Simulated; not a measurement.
# Structures of Y2P: which is lowest?

Plane-wave DFT with scalar-relativistic PAW potentials, cutoff 420 eV, Γ-centred meshes chosen by cell and gap, Gaussian smearing with energies taken to zero width. Every cell was relaxed (cell and atoms) in a run of its own, within the symmetry of its start. Functional: PBE.

Relaxed structures (starts from databases or built by putting these elements on another compound's sites):
A. I4_1/amd, 6 atoms in the computed cell, a = 5.519 Å, c = 11.001 Å; sites (symmetry × multiplicity) Y 2mm. × 8, P -4m2 × 4; start: built
B. R3m, 3 atoms in the computed cell, a = 3.862 Å, c = 19.490 Å; sites (symmetry × multiplicity) Y 3m × 3 + 3m × 3, P 3m × 3; start: built
C. R-3m, 3 atoms in the computed cell, a = 3.915 Å, c = 18.680 Å; sites (symmetry × multiplicity) Y 3m × 6, P -3m × 3; start: built

Question: Rank them by energy. Could pressure change the order?

Answer:
| structure | group | E − E(lowest) (meV/atom) | V (Å³/atom) | gap on mesh (eV) |
| --- | --- | --- | --- | --- |
| C | R-3m | 0.0 | 27.54 | 0.00 |
| A | I4_1/amd | 54 | 27.93 | 0.00 |
| B | R3m | 236 | 27.98 | 0.00 |

C is lowest, 54 meV/atom under A. The lowest is also the densest of these, so pressure wouldn't bring one of the others in at first order. Other structures may lie lower than all of these, and vibrations aren't counted.

Time and hardware: 3 timed runs behind this (PBE cell relaxation; inputs of 3 to 6 atoms) took 74 s to 2.6 min of wall time each, on one thread of Arm Neoverse V1 or Arm Neoverse V2. Launch command: `dft run input.yaml --threads 1 --pin off --max-ram 2560MiB --backend cpu --events-out ev --progress --plain --runs-dir out`. The hosts were shared, and the program was a development build.
